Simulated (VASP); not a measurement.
# C (Fm-3m) in VASP: a series of runs

Aim: see how the results for C move with the level of theory and the settings. Levels: PBEsol, PBE. Tasks: single point.

Everything below comes from runs of VASP 6.6.1. Logs are shortened: lines on timing, memory, paths and dates and some standing lists are left out, and cuts for length are marked.

## (1) Starting point

Symmetry: Fm-3m, No. 225, cubic system. The conventional cell has a = 3.086 Å, b = 3.086 Å, c = 3.086 Å, α = 90.00°, β = 90.00°, γ = 90.00°. Around C (site symmetry m-3m) lie 12 C at 2.18 Å.

This isn't the form of C at room conditions, which is graphite.

## (2) Single point, PBEsol (functional pbesol, volume scaled by 0.96)

File INCAR:

```
SYSTEM = C
  PREC = Accurate
  ENCUT = 520
  EDIFF = 1E-6
  ISMEAR = -1
  SIGMA = 0.03
  LREAL = .False.
  LASPH = .True.
  NELM = 80
  ALGO = Fast
  ISIF = 2
  LWAVE = .False.
  LCHARG = .False.
  GGA = PS
  NBANDS = 8
```

File KPOINTS:

```
regular mesh
0
Gamma
  16 16 16
  0 0 0
```

File POSCAR:

```
C
1.0
    0.0000000000      1.5221091981      1.5221091981
    1.5221091981      0.0000000000      1.5221091981
    1.5221091981      1.5221091981      0.0000000000
C
1
Direct
    0.0000000000      0.0000000000      0.0000000000
```

Potentials or basis: VASP PAW PBE potentials, release 64 (C).

Launch:

```bash
cat potpaw_PBE.64/C/POTCAR > POTCAR
mpirun -np 1 vasp_std > vasp.out
```

OUTCAR:

```text
SYSTEM = C
   PREC = Accurate
   ENCUT = 520
   EDIFF = 1E-6
   ISMEAR = -1
   LREAL = .False.
   LASPH = .True.
   NELM = 80
   ISIF = 2
   GGA = PS

 ion  position               nearest neighbor table
   1  0.000  0.000  0.000-

  LATTYP: Found a face centered cubic cell.
 ALAT       =     3.0442183962

  Lattice vectors:

 A1 = (   0.0000000000,   1.5221091981,   1.5221091981)
 A2 = (   1.5221091981,   0.0000000000,   1.5221091981)
 A3 = (   1.5221091981,   1.5221091981,   0.0000000000)

Analysis of symmetry for initial positions (statically):
=====================================================================
 Subroutine PRICEL returns:
 Original cell was already a primitive cell.

 Routine SETGRP: Setting up the symmetry group for a
 face centered cubic supercell.

 Subroutine GETGRP returns: Found 48 space group operations
 (whereof 48 operations were pure point group operations)
 out of a pool of 48 trial point group operations.

The static configuration has the point symmetry O_h .

Analysis of symmetry for dynamics (positions and initial velocities):
=====================================================================
 Subroutine PRICEL returns:
 Original cell was already a primitive cell.

 Routine SETGRP: Setting up the symmetry group for a
 face centered cubic supercell.

 Subroutine GETGRP returns: Found 48 space group operations
 (whereof 48 operations were pure point group operations)
 out of a pool of 48 trial point group operations.

The dynamic configuration has the point symmetry O_h .

 Subroutine INISYM returns: Found 48 space group operations
 (whereof 48 operations are pure point group operations),
 and found     1 'primitive' translations

----------------------------------------------------------------------------------------

                                     Primitive cell

  volume of cell :       7.0529

  direct lattice vectors                    reciprocal lattice vectors
     0.000000000  1.522109198  1.522109198    -0.328491544  0.328491544  0.328491544
     1.522109198  0.000000000  1.522109198     0.328491544 -0.328491544  0.328491544
     1.522109198  1.522109198  0.000000000     0.328491544  0.328491544 -0.328491544

  length of vectors
     2.152587471  2.152587471  2.152587471     0.568964043  0.568964043  0.568964043

  position of ions in fractional coordinates (direct lattice)
     0.000000000  0.000000000  0.000000000

  ion indices of the primitive-cell ions
   primitive index   ion index
                 1           1

----------------------------------------------------------------------------------------

 KPOINTS: regular mesh

Automatic generation of k-mesh.
 Grid dimensions read from file:
 generate k-points for:   16   16   16

 Generating k-lattice:

  Cartesian coordinates                     Fractional coordinates (reciprocal lattice)
    -0.020530721  0.020530721  0.020530721     0.062500000  0.000000000  0.000000000
     0.020530721 -0.020530721  0.020530721     0.000000000  0.062500000  0.000000000
     0.020530721  0.020530721 -0.020530721     0.000000000  0.000000000  0.062500000

  Length of vectors
     0.035560253  0.035560253  0.035560253

  Shift w.r.t. Gamma in fractional coordinates (k-lattice)
     0.000000000  0.000000000  0.000000000

 Subroutine IBZKPT returns following result:
 ===========================================

 Found    145 irreducible k-points:

 Following reciprocal coordinates:
            Coordinates               Weight
  0.000000  0.000000  0.000000      1.000000
  0.062500  0.000000  0.000000      8.000000
  0.125000  0.000000  0.000000      8.000000
  0.187500  0.000000  0.000000      8.000000
  0.250000  0.000000  0.000000      8.000000
  0.312500  0.000000  0.000000      8.000000
[... 16 lines left out ...]
 -0.125000  0.062500  0.000000     24.000000
 -0.062500  0.062500  0.000000     12.000000
 [... further k-points ...]
   k-points           NKPTS =    145   k-points in BZ     NKDIM =    145   number of bands    NBANDS=      8
   number of dos      NEDOS =    301   number of ions     NIONS =      1
   total plane-waves  NPLWV =   4096
   dimension x,y,z NGX =    16 NGY =   16 NGZ =   16
   dimension x,y,z NGXF=    32 NGYF=   32 NGZF=   32
   ions per type =               1
   NGX,Y,Z   is equivalent  to a cutoff of  12.36, 12.36, 12.36 a.u.
   NGXF,Y,Z  is equivalent  to a cutoff of  24.71, 24.71, 24.71 a.u.
 SYSTEM =  C
   PREC   = accura    normal or accurate (medium, high low for compatibility)
   ISTART =      0    job   : 0-new  1-cont  2-samecut
   ICHARG =      2    charge: 1-file 2-atom 10-const
   ISPIN  =      1    spin polarized calculation?
   LNONCOLLINEAR =      F non collinear calculations
   LSORBIT =      F    spin-orbit coupling
   LASPH  =      T    aspherical Exc in radial PAW
   ENCUT  =  520.0 eV  38.22 Ry    6.18 a.u.   4.00  4.00  4.00*2*pi/ulx,y,z
   NELM   =     80;   NELMIN=  2; NELMDL= -5     # of ELM steps
   EDIFF  = 0.1E-05   stopping-criterion for ELM
   LREAL  =      F    real-space projection
   EDIFFG = 0.1E-04   stopping-criterion for IOM
   NSW    =      0    number of steps for IOM
   IBRION =     -1    ionic relax: 0-MD 1-quasi-New 2-CG
   NFREE  =      0    steps in history (QN), initial steepest desc. (CG)
   ISIF   =      2    stress and relaxation
   ISYM   =      2    0-nonsym 1-usesym 2-fastsym
   POTIM  = 0.5000    time-step for ionic-motion
   TEBEG  =    0.0;   TEEND  =   0.0 temperature during run
   PSTRESS=    0.0 pullay stress
   NELECT =       4.0000    total number of electrons
   NUPDOWN=      -1.0000    fix difference up-down
   EMIN   =  10.00;   EMAX   =-10.00  energy-range for DOS
   EFERMI =   0.00;   METHOD = LEGACY
   ISMEAR =    -1;   SIGMA  =   0.03  broadening in eV -4-tet -1-fermi 0-gaus
   EFERMI_NEDOS =   21; number of points for ismear=-14 and -15
   IALGO  =     68    algorithm
   IMIX   =      4    mixing-type and parameters
     AMIX     =   0.40;   BMIX     =  1.00
     AMIX_MAG =   1.60;   BMIX_MAG =  1.00
  volume/ion in A,a.u.               =       7.05        47.60
  Fermi-wavevector in a.u.,A,eV,Ry     =   1.355103  2.560774 24.984440  1.836305
  Thomas-Fermi vector in A             =   2.482219
   LORBIT       =      0    0 simple, 1 ext, 2 COOP (PROOUT), +10 PAW based schemes
   GGA     = PS    functional components
   LHFCALC =     F    Hartree Fock is set to
   AEXX    =    0.0000 exact exchange contribution
   IVDW    =     0    specifies the selected vdW correction
   LEPSILON=     F    determine dielectric tensor
   LRPA    =     F    only Hartree local field effects (RPA)
 non-spin polarized calculation
 RMM-DIIS sequential band-by-band and
  energy-cutoff  :      520.00
  volume of cell :        7.05
 maximum number of plane-waves:       200
   NGX =  9   NGY =  9   NGZ =  9

 number of electron       4.0000000 magnetization

 Free energy of the ion-electron system (eV)
  ---------------------------------------------------
  ext. energy  EPLUGINS =         0.00000000
  ---------------------------------------------------
  free energy    TOTEN  =        -5.18216749 eV

  energy without entropy =       -5.18059863  energy(sigma->0) =       -5.18138306

 E-fermi :   8.1323     XC(G=0): -12.9604

 val. band max:        8.0942121870   @ k =  -0.4375   0.4375   0.0000
 cond. band min:       8.1502500715   @ k =  -0.3750   0.2500   0.0000
 fundamental gap:      0.0560378845
 Fermi energy:         8.1323025690

 k-point     1 :       0.0000    0.0000    0.0000
  band No.  band energies     occupation
      1     -11.1749      2.00000
      2      16.3852      0.00000
      3      16.3852      0.00000
      4      16.3852      0.00000
      5      38.4711      0.00000
      6      38.4711      0.00000
      7      38.4711      0.00000
      8      40.0395      0.00000

 k-point     2 :       0.0625    0.0000    0.0000
  band No.  band energies     occupation
      1     -11.0152      2.00000
      2      15.8948      0.00000
      3      16.2995      0.00000
      4      16.2995      0.00000
      5      36.9741      0.00000
      6      38.7120      0.00000
      7      38.7120      0.00000
      8      39.9461      0.00000

 k-point     3 :       0.1250    0.0000    0.0000
  band No.  band energies     occupation
      1     -10.5367      2.00000
      2      14.4782      0.00000
      3      16.0659      0.00000
      4      16.0659      0.00000
      5      35.0949      0.00000
      6      39.2516      0.00000
      7      39.2516      0.00000
      8      39.6655      0.00000

 k-point     4 :       0.1875    0.0000    0.0000
  band No.  band energies     occupation
      1      -9.7415      2.00000
      2      12.3192      0.00000
      3      15.7391      0.00000
      4      15.7391      0.00000
      5      33.8895      0.00000
      6      39.2055      0.00000
      7      39.4368      0.00000
      8      39.4368      0.00000

 k-point     5 :       0.2500    0.0000    0.0000
  band No.  band energies     occupation
      1      -8.6323      2.00000
      2       9.6951      0.00000
      3      15.3855      0.00000
      4      15.3855      0.00000
      5      33.3025      0.00000
      6      38.6129      0.00000
      7      38.7195      0.00000
      8      38.7195      0.00000

 k-point     6 :       0.3125    0.0000    0.0000
  band No.  band energies     occupation
      1      -7.2141      2.00000
      2       6.8713      2.00000
      3      15.0621      0.00000
      4      15.0621      0.00000
      5      33.1281      0.00000
      6      37.6163      0.00000
      7      37.6163      0.00000
      8      37.9888      0.00000

 k-point     7 :       0.3750    0.0000    0.0000
  band No.  band energies     occupation
      1      -5.4956      2.00000
      2       4.0411      2.00000
      3      14.8075      0.00000
      4      14.8076      0.00000
      5      33.1680      0.00000
      6      36.6525      0.00000
      7      36.6525      0.00000
      8      37.4378      0.00000

 k-point     8 :       0.4375    0.0000    0.0000
  band No.  band energies     occupation
      1      -3.4912      2.00000
      2       1.3316      2.00000
      3      14.6469      0.00000
      4      14.6469      0.00000
      5      33.2661      0.00000
      6      36.0287      0.00000
      7      36.0287      0.00000
      8      37.0587      0.00000

 k-point     9 :       0.5000    0.0000    0.0000
  band No.  band energies     occupation
      1      -1.4283      2.00000
      2      -0.9723      2.00000
      3      14.5925      0.00000
      4      14.5925      0.00000
      5      33.3128      0.00000
      6      35.8148      0.00000
      7      35.8148      0.00000
      8      36.9275      0.00000

 k-point    10 :       0.0625    0.0625    0.0000
  band No.  band energies     occupation
      1     -10.9620      2.00000
      2      16.0592      0.00000
      3      16.0592      0.00000
      4      16.1673      0.00000
      5      36.3201      0.00000
      6      38.9748      0.00000
      7      38.9748      0.00000
      8      39.8097      0.00000
[... 78 lines left out ...]
 k-point    18 :      -0.4375    0.0625    0.0000
  band No.  band energies     occupation
      1      -2.6330      2.00000
      2       0.6026      2.00000
      3      14.0236      0.00000
      4      14.5595      0.00000
      5      33.4084      0.00000
      6      33.5931      0.00000
      7      36.2285      0.00000
      8      39.5357      0.00000

 k-point    19 :      -0.3750    0.0625    0.0000
  band No.  band energies     occupation
      1      -4.7218      2.00000
      2       3.2421      2.00000
      3      13.9989      0.00000
      4      14.8483      0.00000
      5      33.4239      0.00000
      6      34.0654      0.00000
      7      36.5465      0.00000
      8      39.7357      0.00000

 k-point    20 :      -0.3125    0.0625    0.0000
  band No.  band energies     occupation
      1      -6.5358      2.00000
      2       6.0326      2.00000
      3      14.1114      0.00000
      4      15.2072      0.00000
      5      33.2615      0.00000
      6      35.0384      0.00000
      7      37.2868      0.00000
      8      40.0105      0.00000

 k-point    21 :      -0.2500    0.0625    0.0000
  band No.  band energies     occupation
      1      -8.0538      2.00000
      2       8.8582      0.00000
      3      14.3584      0.00000
      4      15.5957      0.00000
      5      33.2231      0.00000
      6      36.2627      0.00000
      7      38.3722      0.00000
      8      40.2415      0.00000

 k-point    22 :      -0.1875    0.0625    0.0000
  band No.  band energies     occupation
      1      -9.2657      2.00000
      2      11.5438      0.00000
      3      14.7206      0.00000
      4      15.9596      0.00000
      5      33.4854      0.00000
      6      37.5857      0.00000
      7      39.4517      0.00000
      8      40.2812      0.00000

 k-point    23 :      -0.1250    0.0625    0.0000
  band No.  band energies     occupation
      1     -10.1654      2.00000
      2      13.8335      0.00000
      3      15.1641      0.00000
      4      16.2354      0.00000
      5      34.2478      0.00000
      6      38.7434      0.00000
      7      39.5493      0.00000
      8      40.0174      0.00000

 k-point    24 :      -0.0625    0.0625    0.0000
  band No.  band energies     occupation
      1     -10.7493      2.00000
      2      15.3681      0.00000
      3      15.7011      0.00000
      4      16.3607      0.00000
      5      35.5971      0.00000
      6      38.9704      0.00000
      7      39.2048      0.00000
      8      39.7553      0.00000

 [... further k-points ...]
[... 5 lines left out ...]
  --------------------------------------------------------------------------------------
  -------------------------------------------------------------------------------------
  Total        0.0018617      0.0018617      0.0018617      0.0000000      0.0000000     -0.0000000
  in kB        0.4229111      0.4229111      0.4229111      0.0000000      0.0000000     -0.0000000
  external PRESSURE =       0.4229111 kB  Pullay stress =       0.0000000 kB

 VOLUME and BASIS-vectors are now :
 -----------------------------------------------------------------------------
  energy-cutoff  :      520.00
  volume of cell :        7.05
      direct lattice vectors                 reciprocal lattice vectors
     0.000000000  1.522109198  1.522109198    -0.328491544  0.328491544  0.328491544
     1.522109198  0.000000000  1.522109198     0.328491544 -0.328491544  0.328491544
     1.522109198  1.522109198  0.000000000     0.328491544  0.328491544 -0.328491544

 POSITION                                       TOTAL-FORCE (eV/Angst)
 -----------------------------------------------------------------------------------
      0.00000      0.00000      0.00000        -0.000000      0.000000      0.000000
 -----------------------------------------------------------------------------------
    total drift:                                0.000000      0.000000     -0.000000

  FREE ENERGIE OF THE ION-ELECTRON SYSTEM (eV)
  ---------------------------------------------------
  free  energy   TOTEN  =        -5.1821674895 eV

  energy  without entropy=       -5.1805986275  energy(sigma->0) =       -5.18138306
```

Wall time 4.3 s (1 thread of Intel Xeon Platinum 8488C (Sapphire Rapids), shared host); peak memory 0.11 GiB.

Results:

- Free energy: -5.1822 eV
- Pressure: 0.0 GPa
- Band gap on the k mesh: none (metal or under the smearing width)

Levels at points of the mesh, in eV from the Fermi level:
```tsv
k point	band 1	band 2	band 3	band 4	band 5	band 6
(0.00, 0.00, 0.00)	-19.31	8.25	8.25	8.25	30.34	30.34
(0.50, 0.00, 0.00)	-9.56	-9.10	6.46	6.46	25.18	27.68
(0.50, 0.50, 0.00)	-7.13	-5.47	2.25	2.25	14.82	16.25
```

Caveat: the PAW data sets were made with another functional, which shifts forces and pressure a little.

## (3) Single point, PBE

File INCAR:

```
PREC     = Accurate       # precision mode
ENCUT    = 520            # plane-wave cutoff, eV
EDIFF    = 1E-6           # SCF threshold, eV
ISMEAR   = -1             # smearing method
SIGMA    = 0.03           # smearing width, eV
LREAL    = F              # projectors in reciprocal space
LASPH    = T              # aspherical terms in the spheres
NELM     = 60             # most SCF steps
ALGO     = Normal         # electronic algorithm
ISIF     = 2              # what is computed and relaxed
LWAVE    = F              # write WAVECAR
LCHARG   = F              # write CHGCAR
GGA      = PE             # functional
NBANDS   = 8              # bands
```

File KPOINTS:

```
Automatic mesh
0
Gamma
  16 16 16
```

File POSCAR:

```
C
1.0
    0.0000000000      1.5429626004      1.5429626004
    1.5429626004      0.0000000000      1.5429626004
    1.5429626004      1.5429626004      0.0000000000
C
1
Direct
    0.0000000000      0.0000000000      0.0000000000
```

Potentials or basis: VASP PAW PBE potentials, release 64 (C).

Launch:

```bash
cat potpaw_PBE.64/C/POTCAR > POTCAR
mpirun -np 1 vasp_std > vasp.out
```

Run time: 4.6 s. Hardware: 1 thread of Intel Xeon Platinum 8488C (Sapphire Rapids), shared host; peak memory 0.1 GiB.

Results (log left out):

```yaml
Free_energy: -4.6599 eV
Pressure: 0.1 GPa
Band_gap_on_the_k_mesh: none (metal or under the smearing width)
```

Levels at points of the mesh, in eV from the Fermi level:
```
           k point  band 1  band 2  band 3  band 4  band 5
(0.00, 0.00, 0.00)  -18.71    7.89    7.89    7.89   29.90
(0.50, 0.00, 0.00)   -9.45   -8.61    6.19    6.19   24.50
(0.50, 0.50, 0.00)   -6.74   -5.57    2.21    2.21   14.68
```
